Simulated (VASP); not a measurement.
# C: thermal conductivity by swapped velocities (Müller-Plathe)

C, Fd-3m (no. 227), 320 atoms in the cell. PBE, reverse non-equilibrium molecular dynamics; PAW potentials C (PBE set).

Ensemble: NVE with velocity swaps; Target temperature (K): 400; Forces from: machine-learned force field; Force field trained on: 24 atoms, 3x3x2 mesh.

## Input

INCAR.step1:
```
ML_LMLFF = True
ML_MODE = run
IBRION = 0
ISYM = 0
ML_OUTBLOCK = 10
TEBEG = 400
TEEND = 400
MDALGO = 3
LANGEVIN_GAMMA = 10
ISIF = 2
NSW = 4000
POTIM = 1.0
RANDOM_SEED = 738359 0 0
```

INCAR.step2:
```
ML_LMLFF = True
ML_MODE = run
IBRION = 0
ISYM = 0
ML_OUTBLOCK = 20
TEBEG = 400
TEEND = 400
MDALGO = 1
ANDERSEN_PROB = 0.0
ISIF = 2
NSW = 60000
POTIM = 1.0
RANDOM_SEED = 738359 0 0
FMP_ACTIVE = .TRUE.
FMP_DIRECTION = 3
FMP_SNUMBER = 12
FMP_SWAPNUM = 1
FMP_PERIOD = 20
```

KPOINTS:
```
k-points
0
Gamma
  1 1 1
```

POSCAR.step1:
```
C
1.0
    7.1334800000      0.0000000000      0.0000000000
    0.0000000000      7.1334800000      0.0000000000
    0.0000000000      0.0000000000     35.6674000000
C
320
Direct
    0.1250000000      0.1250000000      0.0250000000
    0.1250000000      0.1250000000      0.1250000000
    0.1250000000      0.1250000000      0.2250000000
    0.1250000000      0.1250000000      0.3250000000
    0.1250000000      0.1250000000      0.4250000000
    0.1250000000      0.1250000000      0.5250000000
    0.1250000000      0.1250000000      0.6250000000
    0.1250000000      0.1250000000      0.7250000000
    0.1250000000      0.1250000000      0.8250000000
    0.1250000000      0.1250000000      0.9250000000
    0.1250000000      0.6250000000      0.0250000000
    0.1250000000      0.6250000000      0.1250000000
    0.1250000000      0.6250000000      0.2250000000
    0.1250000000      0.6250000000      0.3250000000
    0.1250000000      0.6250000000      0.4250000000
    0.1250000000      0.6250000000      0.5250000000
    0.1250000000      0.6250000000      0.6250000000
    0.1250000000      0.6250000000      0.7250000000
    0.1250000000      0.6250000000      0.8250000000
    0.1250000000      0.6250000000      0.9250000000
    0.6250000000      0.1250000000      0.0250000000
    0.6250000000      0.1250000000      0.1250000000
    0.6250000000      0.1250000000      0.2250000000
    0.6250000000      0.1250000000      0.3250000000
    0.6250000000      0.1250000000      0.4250000000
    0.6250000000      0.1250000000      0.5250000000
    0.6250000000      0.1250000000      0.6250000000
    0.6250000000      0.1250000000      0.7250000000
    0.6250000000      0.1250000000      0.8250000000
    0.6250000000      0.1250000000      0.9250000000
    0.6250000000      0.6250000000      0.0250000000
    0.6250000000      0.6250000000      0.1250000000
    0.6250000000      0.6250000000      0.2250000000
    0.6250000000      0.6250000000      0.3250000000
    0.6250000000      0.6250000000      0.4250000000
    0.6250000000      0.6250000000      0.5250000000
    0.6250000000      0.6250000000      0.6250000000
    0.6250000000      0.6250000000      0.7250000000
    0.6250000000      0.6250000000      0.8250000000
    0.6250000000      0.6250000000      0.9250000000
    0.2500000000      0.0000000000      0.0500000000
    0.2500000000      0.0000000000      0.1500000000
    0.2500000000      0.0000000000      0.2500000000
    0.2500000000      0.0000000000      0.3500000000
    0.2500000000      0.0000000000      0.4500000000
    0.2500000000      0.0000000000      0.5500000000
    0.2500000000      0.0000000000      0.6500000000
    0.2500000000      0.0000000000      0.7500000000
    0.2500000000      0.0000000000      0.8500000000
    0.2500000000      0.0000000000      0.9500000000
    0.2500000000      0.5000000000      0.0500000000
    0.2500000000      0.5000000000      0.1500000000
    0.2500000000      0.5000000000      0.2500000000
    0.2500000000      0.5000000000      0.3500000000
    0.2500000000      0.5000000000      0.4500000000
    0.2500000000      0.5000000000      0.5500000000
    0.2500000000      0.5000000000      0.6500000000
    0.2500000000      0.5000000000      0.7500000000
    0.2500000000      0.5000000000      0.8500000000
    0.2500000000      0.5000000000      0.9500000000
    0.7500000000      0.0000000000      0.0500000000
    0.7500000000      0.0000000000      0.1500000000
    0.7500000000      0.0000000000      0.2500000000
    0.7500000000      0.0000000000      0.3500000000
    0.7500000000      0.0000000000      0.4500000000
    0.7500000000      0.0000000000      0.5500000000
    0.7500000000      0.0000000000      0.6500000000
    0.7500000000      0.0000000000      0.7500000000
    0.7500000000      0.0000000000      0.8500000000
[... 199 lines left out ...]
    0.8750000000      0.3750000000      0.8250000000
    0.8750000000      0.3750000000      0.9250000000
    0.8750000000      0.8750000000      0.0250000000
    0.8750000000      0.8750000000      0.1250000000
    0.8750000000      0.8750000000      0.2250000000
    0.8750000000      0.8750000000      0.3250000000
    0.8750000000      0.8750000000      0.4250000000
    0.8750000000      0.8750000000      0.5250000000
    0.8750000000      0.8750000000      0.6250000000
    0.8750000000      0.8750000000      0.7250000000
    0.8750000000      0.8750000000      0.8250000000
    0.8750000000      0.8750000000      0.9250000000
    0.0000000000      0.2500000000      0.0500000000
    0.0000000000      0.2500000000      0.1500000000
    0.0000000000      0.2500000000      0.2500000000
    0.0000000000      0.2500000000      0.3500000000
    0.0000000000      0.2500000000      0.4500000000
    0.0000000000      0.2500000000      0.5500000000
    0.0000000000      0.2500000000      0.6500000000
    0.0000000000      0.2500000000      0.7500000000
    0.0000000000      0.2500000000      0.8500000000
    0.0000000000      0.2500000000      0.9500000000
    0.0000000000      0.7500000000      0.0500000000
    0.0000000000      0.7500000000      0.1500000000
    0.0000000000      0.7500000000      0.2500000000
    0.0000000000      0.7500000000      0.3500000000
    0.0000000000      0.7500000000      0.4500000000
    0.0000000000      0.7500000000      0.5500000000
    0.0000000000      0.7500000000      0.6500000000
    0.0000000000      0.7500000000      0.7500000000
    0.0000000000      0.7500000000      0.8500000000
    0.0000000000      0.7500000000      0.9500000000
    0.5000000000      0.2500000000      0.0500000000
    0.5000000000      0.2500000000      0.1500000000
    0.5000000000      0.2500000000      0.2500000000
    0.5000000000      0.2500000000      0.3500000000
    0.5000000000      0.2500000000      0.4500000000
    0.5000000000      0.2500000000      0.5500000000
    0.5000000000      0.2500000000      0.6500000000
    0.5000000000      0.2500000000      0.7500000000
    0.5000000000      0.2500000000      0.8500000000
    0.5000000000      0.2500000000      0.9500000000
    0.5000000000      0.7500000000      0.0500000000
    0.5000000000      0.7500000000      0.1500000000
    0.5000000000      0.7500000000      0.2500000000
    0.5000000000      0.7500000000      0.3500000000
    0.5000000000      0.7500000000      0.4500000000
    0.5000000000      0.7500000000      0.5500000000
    0.5000000000      0.7500000000      0.6500000000
    0.5000000000      0.7500000000      0.7500000000
    0.5000000000      0.7500000000      0.8500000000
    0.5000000000      0.7500000000      0.9500000000
```

Commands (each step's output is kept before the next begins):
```
cat potpaw_PBE.64/C/POTCAR > POTCAR
cp ../ML_FF ML_FF
cp INCAR.step1 INCAR
cp POSCAR.step1 POSCAR
mpirun -np 8 vasp_std > vasp.out
cp CONTCAR POSCAR
cp ../ML_FF ML_FF
cp INCAR.step2 INCAR
mpirun -np 8 vasp_std > vasp.out
```

## Result

- Thermal conductivity (W/(m K)): 10.57
- Temperature gradient (K/Å): 8.79
- Heat flux (W/m²): 9.29e11
- Energy moved per swap (eV): 0.118
- Length of the cell (Å): 35.7
- Mean temperature (K): 399

Temperature along the cell:

| Slab | Temperature (K) | Atoms |
|---|---|---|
| 1 | 282 | 32.0 |
| 2 | 350 | 24.0 |
| 3 | 372 | 24.0 |
| 4 | 400 | 32.0 |
| 5 | 435 | 24.0 |
| 6 | 447 | 24.0 |
| 7 | 536 | 32.0 |
| 8 | 444 | 24.0 |
| 9 | 403 | 24.0 |
| 10 | 404 | 32.0 |
| 11 | 371 | 24.0 |
| 12 | 326 | 24.0 |

REPORT:
```
MDALGO =   1
         ANDERSEN_PROB =  0.00000000
           FMP_SNUMBER =   12
         FMP_DIRECTION =  3
            FMP_PERIOD =      20
           FMP_SWAPNUM =     1
            FMP_ACTIVE =  T
               SCALING =       0
                 CNEXP =     9.000   14.000
           RANDOM_SEED =            738359                0                0

   original number of atomic DOF:        957
   number of independent constraints:      0
   number of active DOF:                 957

========================================
         MD step No.      20
========================================

  >Mueller_Plathe_Method
   tat>        1       1  1517.109
   tat>        2       2   234.324
   tat>        3       3    33.595
   tat>        4       4   164.094
   tat>        5       6    42.809
   tat>        6       7   117.319
   tat>        7       8   137.104
   tat>        8       9   487.925
   tat>        9      10   186.994
   tat>       10      12   196.634
   tat>       11       1   968.510
   tat>       12       2   424.674
   tat>       13       3   448.181
   tat>       14       4  1001.478
   tat>       15       6   272.242
   tat>       16       7   467.140
[... left out ...]
   tat>       44       5  1329.587
   tat>       45       6   463.145
   tat>       46       7  1006.035
   tat>       47       8   389.292
   tat>       48      10   507.932
   tat>       49      11   238.413
   tat>       50      12   256.311
   tat>       51       1   368.225
   tat>       52       2   267.905
   tat>       53       4   928.558
   tat>       54       5    37.748
   tat>       55       6   190.409
   tat>       56       7   161.841
   tat>       57       8   485.679
   tat>       58      10   137.096
   tat>       59      11   250.851
   tat>       60      12   251.045
   tat>       61       1    73.957
   tat>       62       2    51.320
   tat>       63       4   215.244
   tat>       64       5   175.658
   tat>       65       6   764.154
   tat>       66       7   863.819
   tat>       67       8    19.493
   tat>       68
```

REPORT.step1:
```
MDALGO =   3
        LANGEVIN_GAMMA =    10.000
               SCALING =       0
                 CNEXP =     9.000   14.000
           RANDOM_SEED =            738359                0                0

   original number of atomic DOF:        960
   number of independent constraints:      0
   number of active DOF:                 960

  Atomic velocities initialized by STEP_tb

========================================
         MD step No.      10
========================================

  >Energies
                    E_tot             E_pot             E_kin               EPS                ES
   e_b>   -0.28901407E+04   -0.28943721E+04    0.42313294E+01    0.00000000E+00    0.00000000E+00

  >Temperature
               T_sim     T_inst
   tmprt>    400.000    102.296

           RANDOM_SEED =            738359            21120                0

[... steps left out ...]

========================================
         MD step No.    4000
========================================

  >Energies
                    E_tot             E_pot             E_kin               EPS                ES
   e_b>   -0.28752314E+04   -0.28912162E+04    0.15984857E+02    0.00000000E+00    0.00000000E+00

  >Temperature
               T_sim     T_inst
   tmprt>    400.000    386.449

           RANDOM_SEED =            738359           681920                7
```

OSZICAR:
```
20 T=   399. E= -.28752106E+04 F= -.28916481E+04 E0= -.28916481E+04  EK= 0.16438E+02 SP= 0.00E+00 SK= 0.00E+00
     40 T=   399. E= -.28752023E+04 F= -.28916634E+04 E0= -.28916634E+04  EK= 0.16461E+02 SP= 0.00E+00 SK= 0.00E+00
     60 T=   403. E= -.28751992E+04 F= -.28918222E+04 E0= -.28918222E+04  EK= 0.16623E+02 SP= 0.00E+00 SK= 0.00E+00
     80 T=   399. E= -.28752106E+04 F= -.28916647E+04 E0= -.28916647E+04  EK= 0.16454E+02 SP= 0.00E+00 SK= 0.00E+00
    100 T=   403. E= -.28751991E+04 F= -.28918066E+04 E0= -.28918066E+04  EK= 0.16607E+02 SP= 0.00E+00 SK= 0.00E+00
    120 T=   400. E= -.28752166E+04 F= -.28917022E+04 E0= -.28917022E+04  EK= 0.16486E+02 SP= 0.00E+00 SK= 0.00E+00
    140 T=   403. E= -.28752036E+04 F= -.28918209E+04 E0= -.28918209E+04  EK= 0.16617E+02 SP= 0.00E+00 SK= 0.00E+00
    160 T=   388. E= -.28752121E+04 F= -.28912234E+04 E0= -.28912234E+04  EK= 0.16011E+02 SP= 0.00E+00 SK= 0.00E+00
    180 T=   396. E= -.28752111E+04 F= -.28915406E+04 E0= -.28915406E+04  EK= 0.16329E+02 SP= 0.00E+00 SK= 0.00E+00
    200 T=   386. E= -.28751991E+04 F= -.28911330E+04 E0= -.28911330E+04  EK= 0.15934E+02 SP= 0.00E+00 SK= 0.00E+00
[... left out ...]
  50780 T=   412. E= -.28750917E+04 F= -.28920667E+04 E0= -.28920667E+04  EK= 0.16975E+02 SP= 0.00E+00 SK= 0.00E+00
  52320 T=   389. E= -.28750682E+04 F= -.28910941E+04 E0= -.28910941E+04  EK= 0.16026E+02 SP= 0.00E+00 SK= 0.00E+00
  53840 T=   390. E= -.28750676E+04 F= -.28911616E+04 E0= -.28911616E+04  EK= 0.16094E+02 SP= 0.00E+00 SK= 0.00E+00
  55380 T=   373. E= -.28750655E+04 F= -.28904388E+04 E0= -.28904388E+04  EK= 0.15373E+02 SP= 0.00E+00 SK= 0.00E+00
  56920 T=   372. E= -.28750639E+04 F= -.28904130E+04 E0= -.28904130E+04  EK= 0.15349E+02 SP= 0.00E+00 SK= 0.00E+00
  58460 T=   428. E= -.28750780E+04 F= -.28927279E+04 E0= -.28927279E+04  EK= 0.17650E+02 SP= 0.00E+00 SK= 0.00E+00
  60000 T=   408. E= -.28750664E+04 F= -.28919017E+04 E0= -.28919017E+04  EK= 0.16835E+02 SP= 0.00E+00 SK= 0.00E+00
```

OSZICAR.step1:
```
10 T=   102. E= -.28901407E+04 F= -.28943721E+04 E0= -.28943721E+04  EK= 0.42313E+01 SP= 0.00E+00 SK= 0.00E+00
     20 T=   213. E= -.28882449E+04 F= -.28970438E+04 E0= -.28970438E+04  EK= 0.87990E+01 SP= 0.00E+00 SK= 0.00E+00
     30 T=   312. E= -.28867688E+04 F= -.28996636E+04 E0= -.28996636E+04  EK= 0.12895E+02 SP= 0.00E+00 SK= 0.00E+00
     40 T=   279. E= -.28855828E+04 F= -.28971228E+04 E0= -.28971228E+04  EK= 0.11540E+02 SP= 0.00E+00 SK= 0.00E+00
     50 T=   249. E= -.28853019E+04 F= -.28956003E+04 E0= -.28956003E+04  EK= 0.10298E+02 SP= 0.00E+00 SK= 0.00E+00
     60 T=   279. E= -.28844688E+04 F= -.28959949E+04 E0= -.28959949E+04  EK= 0.11526E+02 SP= 0.00E+00 SK= 0.00E+00
     70 T=   316. E= -.28834855E+04 F= -.28965656E+04 E0= -.28965656E+04  EK= 0.13080E+02 SP= 0.00E+00 SK= 0.00E+00
     80 T=   310. E= -.28820717E+04 F= -.28948812E+04 E0= -.28948812E+04  EK= 0.12809E+02 SP= 0.00E+00 SK= 0.00E+00
     90 T=   317. E= -.28811741E+04 F= -.28942916E+04 E0= -.28942916E+04  EK= 0.13118E+02 SP= 0.00E+00 SK= 0.00E+00
    100 T=   343. E= -.28808559E+04 F= -.28950287E+04 E0= -.28950287E+04  EK= 0.14173E+02 SP= 0.00E+00 SK= 0.00E+00
[... left out ...]
   3390 T=   355. E= -.28781117E+04 F= -.28928161E+04 E0= -.28928161E+04  EK= 0.14704E+02 SP= 0.00E+00 SK= 0.00E+00
   3490 T=   366. E= -.28779615E+04 F= -.28930973E+04 E0= -.28930973E+04  EK= 0.15136E+02 SP= 0.00E+00 SK= 0.00E+00
   3590 T=   377. E= -.28770460E+04 F= -.28926324E+04 E0= -.28926324E+04  EK= 0.15586E+02 SP= 0.00E+00 SK= 0.00E+00
   3690 T=   374. E= -.28768266E+04 F= -.28922846E+04 E0= -.28922846E+04  EK= 0.15458E+02 SP= 0.00E+00 SK= 0.00E+00
   3800 T=   378. E= -.28758610E+04 F= -.28914870E+04 E0= -.28914870E+04  EK= 0.15626E+02 SP= 0.00E+00 SK= 0.00E+00
   3900 T=   384. E= -.28749923E+04 F= -.28908746E+04 E0= -.28908746E+04  EK= 0.15882E+02 SP= 0.00E+00 SK= 0.00E+00
   4000 T=   386. E= -.28752314E+04 F= -.28912162E+04 E0= -.28912162E+04  EK= 0.15985E+02 SP= 0.00E+00 SK= 0.00E+00
```

Limits: the forces come from a machine-learned force field (ML_FF) trained on 24 atoms, 3x3x2 mesh in a run that isn't shown, not from a calculation at each step; phonons with free paths longer than the cell are missing, so the conductivity lies far below the bulk's, by a factor of ten to a hundred and more in good conductors, and single runs scatter by up to a third; cells of several lengths, 1/conductivity against 1/length, lead to the bulk value.

VASP 6.6.1 took 829 s on 8 cores (Intel Xeon Platinum 8488C (Sapphire Rapids)), a shared host.
